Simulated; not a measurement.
## PbFBr (Janus 1T monolayer): the band gap by level of theory

All numbers come from an electronic-structure code. All values are calculated for a non-magnetic cell, which may be hypothetical.

PbFBr as a Janus 1T monolayer, relaxed with r2SCAN. The sheet's in-plane cell has a = 4.137 Å, b = 4.137 Å (γ = 120.0°), and its outermost atoms lie 2.59 Å apart along the normal. Around Pb lie 3 F at 2.50 Å and 3 Br at 3.01 Å; around F lie 3 Pb at 2.50 Å; around Br lie 3 Pb at 3.01 Å.

```
Pb F Br
1.0
     4.13671    0.00000    0.00000
    -2.06835    3.58250    0.00000
     0.00000    0.00000   29.33774
Pb F Br
1 1 1
Direct
  0.00000 0.00000 0.31911
  0.33333 0.66667 0.34478
  0.66667 0.33333 0.25643
```
The sheet repeats along a and b alone.

Relaxed lattice by functional, symmetry kept:
```
functional   k mesh  a (Å)  thickness (Å)
       PBE  12×12×1  4.165           2.66
    r2SCAN    6×6×1  4.137           2.59
    PBEsol    6×6×1  4.088           2.63
       LDA    6×6×1  4.026           2.60
     HSE06    6×6×1  4.148           2.60
```

On this one geometry the levels give:
```tsv
level	k mesh	gap (eV)	kind	edges	least direct gap (eV)
LDA	12×12×1	3.33	indirect	K → Γ	3.53
PBE	12×12×1	3.44	indirect	K → Γ	3.69
PBE+SOC	12×12×1	3.02	indirect	K → Γ–M (0.10)	3.16
r2SCAN	12×12×1	3.89	indirect	K → Γ	4.15
r2SCANh	6×6×1	4.51	indirect	K → Γ	4.75
HSE06	6×6×1	4.43	indirect	K–Γ (0.50) → Γ	4.66
HSE06+SOC	6×6×1	3.98	indirect	K–Γ (0.50) → Γ–M (0.10)	4.11
PBE0	6×6×1	5.14	indirect	K–Γ (0.50) → Γ	5.37
LC-ωPBE	6×6×1 alone	9.19	indirect	K–Γ (0.50) → Γ	9.50
```
PBE: smearing of 0.02 eV; the others have fixed occupations.
Wave cutoffs: 420 eV, 500 eV (r2SCAN, r2SCANh).
A mesh marked alone had no extra points solved.
Points off the special ones are mesh points or PBE's searched band edges, reused at the other levels.

The HSE06 gap is indirect, 4.43 eV (K–Γ (0.50 of the way from K) to Γ), below the direct gap of 4.66 eV at Γ–M (0.10 of the way from Γ). Spin-orbit coupling changes the PBE gap by -0.422 eV, to 3.02 eV. Spin-orbit coupling changes the HSE06 gap by -0.450 eV, to 3.98 eV.

r2SCAN covers 46 % of the step from PBE to HSE06, while HSE06 needs about 13 times r2SCAN's rough cost (on a coarser mesh). For gaps to 0.1 eV, spin-orbit coupling (up to 0.55 eV here) has to be included. All these functionals give a gap of the same kind, indirect.

Only the levels marked +SOC include spin-orbit coupling.

For some runs the program warns that the potential is rough where the density is thin, which bears on empty states near the vacuum.

Run times: 14 timed runs behind this (inputs of 3 atoms) needed 4.5 s to 11 min of wall time each (median 31 s), on 4 threads of Arm Neoverse V2. Of these: LDA single point, 4.5 s; PBEsol relaxation, 8.3 s; r2SCAN single point, 13 s; HSE06 single point, 2.9 min; r2SCANh single point, 3.1 min; HSE06 relaxation, 8.2 min. Launch command: `dft run input.yaml --threads 4 --pin off --max-ram 5529MiB --backend cpu --events-out ev --progress --plain --runs-dir out`. This isn't a like-for-like benchmark. The hosts were shared with other jobs. The program was a development build.
